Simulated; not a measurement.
Input

```yaml
crystal:
  lattice:
    - [2.9273670096, 0.0, 0.0]
    - [-1.4636835048, 2.5351741965, 0.0]
    - [0.0, 0.0, 5.7268036405]
  atoms:
    - { symbol: Cd, position: [0.3333333333, 0.6666666667, 0.25] }
    - { symbol: Cd, position: [0.6666666667, 0.3333333333, 0.75] }
hamiltonian:
  xc: pbesol
  pseudopotentials:
    kind: paw
    paw:
      Cd: "pseudopotentials/Cd.paw"
basis:
  ecutwfc: 420
  fft_grid_basis: typed
kpoints:
  mp_grid: { grid: [20, 20, 9], shift: [0, 0, 0] }
magnetization:
  spin_polarized: false
scf:
  occupations: { method: fermi_dirac, width: 0.1 }
```

and its output:

```
Warning: the record states the generating functional pbe (its physics header spells it `PBE`), which answers neither for hamiltonian.xc's functional nor for the pbesol family's — results may be inconsistent (PPs are generated against a specific XC)
Engine: dft, aarch64-unknown-linux-gnu
Pseudopotentials: kind: paw
Pseudopotential: Cd, paw, valence charge 20, recommended cutoff 420 eV (normal) 
Functional definition: PBEsol
  exchange = pbesol_x
  correlation = pbesol_c
Crystal: 2 atoms, lattice volume = 42.501 Å³
Basis set: ecut = 420 eV, 835 PW (Γ)
Bands: 24, of which v1, the nominal top of the filled ones, is band 20 counted from 1 (19 counted from 0)
Symmetry: 24 space group operations
Space group: P63/mmc (ITA 194), of the structure as read, at distance tolerance 3.5e-5 Å
k-points: 220 of 3600
Non-local potential: Cd, projectors of the file, l = 0: 3, l = 1: 2, l = 2: 2, l = 3: 1
PAW form: soft (Blöchl's): semilocal exchange-correlation on the pseudo side does not see the compensation charge
PAW frozen core: Cd, regenerated for the run's functional, and the local potential with it (the file was generated under x = pbe(κ = 0.804, μ = 0.2195149727645171), c = pbe(β = 0.06672455060314922))
PAW one-centre angular grid: Cd, 590 points (default); XC on 64 Gauss nodes
Initial density: superposition of atomic densities (neutral atoms: chi_scale 0, normalization atom), corrected by the library's trained network
Initial wavefunctions: pseudopotential atomic-orbital guess
Functional: x = pbesol(κ = 0.804, μ = 0.12345679012345678), c = pbesol(β = 0.046)
SCF iter   1: F=—  HF=-16368.127344 eV  |F-HF|=—  |Δ(HF+E_count)|=         —  Δρ=5.86e-3  dr2=1.31e-2  ethr=1.77e-3  ⟨swp⟩=5.6  Hψ=20178  notcnv=0
SCF iter   2: F=—  HF=-16368.123900 eV  |F-HF|=—  |Δ(HF+E_count)|=   3.44e-3  Δρ=1.83e-3  dr2=1.77e-3  ethr=3.27e-5  ⟨swp⟩=2.7  Hψ=10439  notcnv=0
SCF iter   3: F=—  HF=-16368.123337 eV  |F-HF|=—  |Δ(HF+E_count)|=   5.63e-4  Δρ=6.96e-4  dr2=2.49e-4  ethr=4.43e-6  ⟨swp⟩=2.0  Hψ=7038  notcnv=0
SCF iter   4: F=—  HF=-16368.123257 eV  |F-HF|=—  |Δ(HF+E_count)|=   7.94e-5  Δρ=1.60e-4  dr2=1.16e-5  ethr=6.24e-7  ⟨swp⟩=2.2  Hψ=7805  notcnv=0
SCF iter   5: F=—  HF=-16368.123251 eV  |F-HF|=—  |Δ(HF+E_count)|=   6.20e-6  Δρ=3.66e-5  dr2=4.82e-7  ethr=2.89e-8  ⟨swp⟩=2.4  Hψ=7886  notcnv=0
SCF iter   6: F=-16368.123251 eV  HF=-16368.123251 eV  |F-HF|=5.86e-10  |Δ(HF+E_count)|=   4.68e-8  Δρ=4.12e-6  dr2=6.68e-9  ethr=2.50e-10  ⟨swp⟩=2.9  Hψ=10947  notcnv=0
SCF 1 converged in 6 iterations: F = -16368.123251 eV  dr2 = 6.68e-9
SCF converged after 6 iterations
Free energy (F): -16368.123251 eV
Harris-Foulkes:  -16368.123251 eV  (|F-HF|=5.86e-10)
Internal energy: -16368.107617 eV  (E = F + TS)
E sigma→0 (E₀):  -16368.115434 eV
Entropy (-TS):   -0.015634 eV (-7.817 meV/atom)
Fermi energy:    14.827709 eV
--- Per-component energies (eV) ---
  E_band       = -783.293669
  E_kinetic    = 1009.923900
  E_local      = -5853.467895  (includes V_loc(G=0)·N_el)
  E_nonlocal   = 70.168307
  E_hartree    = 2754.241624
  E_xc         = -352.059625
  E_vxc        = -443.619095  (∫ρ·V_xc dr)
  E_paw        = -8024.832252  (= ΣΔE_a)
  E_vpaw       = -1074.777713  (= ΣTr[D̂ρ^β])
  E_aug_tail   = 0.000025  (compensation charges beyond the density's cutoff)
  E_ewald      = -5972.765621
  E_core_change = 0.683919  (= ΣΔE_core)
  E_smearing   = -0.015634  (= −TS)
  E_closure    = -0.000000  (closes the sum)
  Σ components = -16368.123251   (vs F -16368.123251, Δ=0.00e0)
```

A run of the calculation behind this (2 atoms in its input) took 3.4 s of wall time on 4 threads (processor not recorded). The program was a development build.
